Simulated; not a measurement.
Method: DFT PBE, scalar-relativistic, plane waves, PAW. Settings: cutoff 420 eV, Γ-centred meshes spaced at most about 0.3 Å⁻¹, and about 0.25 Å⁻¹ or finer for metals (2π included), Gaussian smearing. No spin polarisation.

All energies are static (0 K, no zero-point motion).

Two relaxed structures of YCdC4N4:

1.

Space group P-43m (No. 215). a = 6.552 Å, b = 6.552 Å, c = 6.552 Å, α = 90.00°, β = 90.00°, γ = 90.00°
| atom | site | symmetry | x | y | z |
| --- | --- | --- | --- | --- | --- |
| Y | 1b | -43m | 0.5000 | 0.5000 | 0.5000 |
| Cd | 1a | -43m | 0.0000 | 0.0000 | 0.0000 |
| C | 4e | .3m | 0.1961 | 0.1961 | 0.1961 |
| N | 4e | .3m | 0.2998 | 0.2998 | 0.2998 |

2.

Space group P-43m (No. 215). a = 6.664 Å, b = 6.664 Å, c = 6.664 Å, α = 90.00°, β = 90.00°, γ = 90.00°
| atom | site | symmetry | x | y | z |
| --- | --- | --- | --- | --- | --- |
| Y | 1a | -43m | 0.0000 | 0.0000 | 0.0000 |
| Cd | 1b | -43m | 0.5000 | 0.5000 | 0.5000 |
| C | 4e | .3m | 0.2091 | 0.2091 | 0.2091 |
| N | 4e | .3m | 0.3107 | 0.3107 | 0.3107 |

Question: Which placement of the atoms is lower in energy, and by how much?

Answer: Cell 1 is lower, by 119 meV/atom. The two share one framework of sites and differ in which element sits where. Cell 1 has space group P-43m (No. 215), 28.1 Å³/atom and no gap on its mesh; cell 2 has space group P-43m (No. 215), 29.6 Å³/atom and no gap. The shortest distance is 1.18 Å (C–N) in cell 1 and 1.17 Å (C–N) in cell 2. The denser one is the lower, and pressure would at first widen the difference. Even the lower one lies +0.16 eV/atom against the reference forms of the elements (uncorrected), so neither is stable at this level. In cell 1, Y has 4 N at 2.27 Å; around Cd lie 4 C at 2.23 Å; C has 1 N at 1.18 Å and 1 Cd at 2.23 Å; around N lie 1 C at 1.18 Å and 1 Y at 2.27 Å. In cell 2, Y is surrounded by 4 C at 2.41 Å; around Cd lie 4 N at 2.18 Å; C has 1 N at 1.17 Å and 1 Y at 2.41 Å; N is surrounded by 1 C at 1.17 Å and 1 Cd at 2.18 Å. Both come from invented guesses.

Cells relaxed within their symmetry can be saddle points.
